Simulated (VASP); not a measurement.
# CH₂F₂, NMR shieldings: which settings are enough?

CH₂F₂, molecule in box, 5 atoms in the cell. PBEsol, GIPAW shieldings; PAW potentials F, C, H (PBE set). VASP 6.6.1.

Wanted: isotropic shielding within 0.5 ppm; span within 1 ppm.

Isolated molecule: yes.

POSCAR of the starting run:
```
H2CF2
1.0
   10.1600000000      0.0000000000      0.0000000000
    0.0000000000      9.8000000000      0.0000000000
    0.0000000000      0.0000000000      9.4200000000
F C H
2 1 2
Direct
    0.3935137776      0.5230153112      0.5740180425
    0.6064862224      0.4852193898      0.5755997887
    0.5001476319      0.5017806082      0.4911518079
    0.4851082657      0.4083112286      0.4298779193
    0.5154232303      0.5916887714      0.4244002113
```

The series start from ENCUT (eV): 600; Vacuum around the molecule (Å): 8; EDIFF (eV): 1e-7; ALGO: Normal; PREC: Accurate. Each series keeps the choices made before it, and each single choice may use up half of a tolerance.

## ENCUT (eV)

| ENCUT (eV) | Isotropic shielding, largest deviation (ppm) | Span, largest deviation (ppm) |
|---|---|---|
| 400 | 4.20 | 5.6 |
| 500 | 2.99 | 0.4 |
| 600 | 1.25 | 0.3 |
| 700 | 0.64 | 0.1 |
| 800 | 0.24 | 0.0 |
| 1000 (reference) | 0.00 | 0.0 |

Chosen: 800, the loosest value from which every tighter one stays within half of the tolerance.

## Vacuum around the molecule (Å)

| Vacuum around the molecule (Å) | Isotropic shielding, largest deviation (ppm) | Span, largest deviation (ppm) |
|---|---|---|
| 6 | 0.69 | 0.3 |
| 8 | 0.26 | 0.2 |
| 10 | 0.09 | 0.1 |
| 12 (reference) | 0.00 | 0.0 |

Chosen: 10.

Also changed on the way: Vacuum (Å): from 8 to 10.

## All choices together

| Input | Isotropic shielding, largest deviation (ppm) | Span, largest deviation (ppm) |
|---|---|---|
| defaults but for LCHIMAG (naive) | 5.47 | 3.0 |
| chosen settings | 0.33 | 0.1 |
| reference settings throughout | 0.00 | 0.0 |

The chosen settings stay within the tolerance of the reference run, but the reference itself isn't shown to be converged in: EDIFF (eV).

The naive input against the chosen one: PREC left to the program instead of Accurate; ENCUT left to the program instead of 800; EDIFF left to the program instead of 1e-7; LASPH left to the program instead of yes; NELM left to the program instead of 120; LNMR_SYM_RED left to the program instead of yes; NLSPLINE left to the program instead of yes; ISMEAR left to the program instead of 0; SIGMA left to the program instead of 0.01.

Values of the reference run: Isotropic shielding: 311.8, 311.8, 58.31, 24.65, 24.65 ppm; Span: 264.5, 264.5, 47.65, 7.553, 7.557 ppm.

## The input

INCAR:
```
SYSTEM = H2CF2
GGA = PS
PREC = Accurate
ENCUT = 800
EDIFF = 1E-7
LREAL = .FALSE.
LASPH = .TRUE.
ALGO = Normal
NELM = 120
LWAVE = .FALSE.
LCHARG = .FALSE.
LCHIMAG = .TRUE.
LNMR_SYM_RED = .TRUE.
NLSPLINE = .TRUE.
ISMEAR = 0
SIGMA = 0.01
```

KPOINTS:
```
k-points
0
Gamma
  1 1 1
```

POSCAR:
```
H2CF2
1.0
   12.1600000000      0.0000000000      0.0000000000
    0.0000000000     11.8000000000      0.0000000000
    0.0000000000      0.0000000000     11.4200000000
F C H
2 1 2
Direct
    0.4110279589      0.5191144110      0.5610551629
    0.5889720411      0.4877245780      0.5623598958
    0.5001233503      0.5014788102      0.4927014037
    0.4875575641      0.4238516983      0.4421584939
    0.5128865148      0.5761483017      0.4376401042
```

Commands:
```
cat potpaw_PBE.64/F/POTCAR potpaw_PBE.64/C/POTCAR potpaw_PBE.64/H/POTCAR > POTCAR
mpirun -np 4 vasp_std > vasp.out
```

The chosen input took VASP 6.6.1 1188 s on 4 cores (Intel Xeon Platinum 8259CL @ 2.50GHz (Skylake/Cascade Lake)), a shared host.

## An input that fails: exact exchange with linear-response shieldings

VASP's message: LCHIMAG=.TRUE. is not yet implemented for hybrid functionals (LHFCALC=.TRUE.). Please set LHFCALC=.FALSE. to use LCHIMAG.

Changes against the starting input:
```
- NELM = 120
+ NELM = 60
+ LHFCALC = True
+ HFSCREEN = 0.2
(KPOINTS)
-k-points
+Automatic mesh
+  0 0 0
```
